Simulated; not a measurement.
Computed with DFT PBE, scalar-relativistic, plane waves, PAW. All cells share a 420 eV cutoff and Γ-centred k meshes spaced about 0.3 Å⁻¹ or finer (0.25 for metals, 2π included). No spin polarisation.

Temperature and zero-point effects are left out.

Two forms of MgGe5N were relaxed alike.

A.

```xyz
7
Lattice="4.4334 0.0000 0.0000 1.3466 4.3665 0.0000 1.1844 1.1356 7.2909" Properties=species:S:1:pos:R:3 pbc="T T T"
Mg    2.5821    2.2604    3.2096
Ge    1.2272    1.1477    5.4597
Ge    0.9095    0.9251    1.5027
Ge    4.6866    3.7771    2.1681
Ge    5.1525    4.6222    7.0193
Ge    3.6400    2.9858    5.6644
N     2.5105    1.8036    6.8739
```

B.

```xyz
7
Lattice="5.7637 0.0000 0.0000 -2.8818 4.9915 0.0000 0.0000 0.0000 4.3010" Properties=species:S:1:pos:R:3 pbc="T T T"
Mg    0.0000    0.0000    2.1505
Ge    3.6898    0.0000    0.0000
Ge   -1.8449    3.1955    0.0000
Ge    1.0369    1.7960    0.0000
Ge    0.0000    3.3277    2.1505
Ge    2.8818    1.6638    2.1505
N     0.0000    0.0000    0.0000
```

**Question.** Which form is favoured at zero pressure, and by what margin per atom?

**Answer.** They are level within the accuracy (under 1 meV/atom apart). A has space group P1 (No. 1), 20.2 Å³/atom and no gap on its mesh; B has space group P-62m (No. 189), 17.7 Å³/atom and no gap. Counting Ge or Mg atoms around N (for each partner element, those within 1.25 times its shortest distance or 1.15 times the sum of covalent radii, where it is the nearest in units of that sum or under 1.3), A has N 4 and B has N 5. A holds Ge–Ge nets (shortest 2.56 Å); in B the shortest Ge–Ge distance is 2.84 Å, near bonding range too. Even the lower one lies +0.19 eV/atom against the reference forms of the elements (uncorrected), so neither is stable at this level. In A, Mg is surrounded by 6 Ge at 2.74–3.13 Å; Ge on its first site is surrounded by 1 N at 2.02 Å, 1 Ge at 2.58 Å, 2 Ge at 2.74–2.75 Å and 1 Mg at 2.85 Å; N has 4 Ge at 1.98–2.03 Å; 4 more sites not described. In B, Mg is surrounded by 2 N at 2.15 Å, 6 Ge at 2.99 Å and 6 Ge at 3.33 Å; around Ge on a site of symmetry m2m lie 1 N at 2.07 Å and 4 Ge at 2.84 Å; around N lie 3 Ge at 2.07 Å and 2 Mg at 2.15 Å; 1 more site not described. Both come from trial cells of a structure search, whose lowest cell (P-6m2, 18.5 Å³/atom) lies 79 meV/atom below the lower of the two.

For metals, differences of a few meV/atom aren't resolved. Cells relaxed within their symmetry can be saddle points. Some types were kept out of the candidates beforehand, so the set may lack a known form.

Run times: 3 of the runs behind this (PBE cell relaxation; inputs of 7 atoms) needed 3.5 to 11 min of wall time each, on one thread of Arm Neoverse V1. Launch command: `dft run input.yaml --threads 1 --pin off --max-ram 2560MiB --backend cpu --events-out ev --progress --plain --runs-dir out`. The hosts were shared, so the times are rough. The program was a development build.
